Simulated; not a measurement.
Theory: DFT PBE, scalar-relativistic, plane waves, PAW. Settings: cutoff 420 eV, Γ-centred meshes spaced at most about 0.3 Å⁻¹, and about 0.25 Å⁻¹ or finer for metals (2π included), Gaussian smearing. No spin polarisation in the final relaxations.

All energies are static (0 K, no zero-point motion). All come from trial cells, and lower structures may exist.

Question: Order these relaxed structures of Cs₃La by energy, lowest first, with the energy over the lowest of them.
A.

```cif
data_structure
_symmetry_space_group_name_H-M 'P6_3/mcm'
_symmetry_Int_Tables_number 193
_cell_length_a 12.4873
_cell_length_b 12.4873
_cell_length_c 6.1793
_cell_angle_alpha 90.000
_cell_angle_beta 90.000
_cell_angle_gamma 120.000
_cell_volume 834.47
loop_
_atom_site_label
_atom_site_type_symbol
_atom_site_symmetry_multiplicity
_atom_site_Wyckoff_symbol
_atom_site_fract_x
_atom_site_fract_y
_atom_site_fract_z
_atom_site_occupancy
Cs1 Cs 6 g 0.33989 0.00000 0.25000 1
La1 La 2 b 0.00000 0.00000 0.00000 1
```

B.

```cif
data_structure
_symmetry_space_group_name_H-M 'Pm-3m'
_symmetry_Int_Tables_number 221
_cell_length_a 6.8169
_cell_length_b 6.8169
_cell_length_c 6.8169
_cell_angle_alpha 90.000
_cell_angle_beta 90.000
_cell_angle_gamma 90.000
_cell_volume 316.78
loop_
_atom_site_label
_atom_site_type_symbol
_atom_site_symmetry_multiplicity
_atom_site_Wyckoff_symbol
_atom_site_fract_x
_atom_site_fract_y
_atom_site_fract_z
_atom_site_occupancy
Cs1 Cs 3 c 0.00000 0.50000 0.50000 1
La1 La 1 a 0.00000 0.00000 0.00000 1
```

Answer: A (0 meV/atom), B (208 meV/atom). Forms: A P6_3/mcm; B Cu3Au (L1_2) type, Pm-3m. Counting all near atoms (those within 1.25 times the shortest distance at each site; a plus sign parts nearer from farther groups): A has Cs 2+6, La 2; B has Cs 12, La 12. Even the lowest lies +0.40 eV/atom against the elements.

A magnetic state wasn't ruled out in cells without spin, among them P6_3/mcm, Pm-3m. Cells relaxed within their symmetry can be saddle points. Some candidate types were left out of the draw beforehand, so a known form may be missing.

Timing: of two of the runs behind this (PBE cell relaxation; inputs of 4 to 8 atoms), the shorter took 67 s of wall time and the longer 5.3 min, on one thread of Arm Neoverse V1. Launch command: `dft run input.yaml --threads 1 --pin off --max-ram 2560MiB --backend cpu --events-out ev --progress --plain --runs-dir out`. The hosts were shared, and the program was a development build.
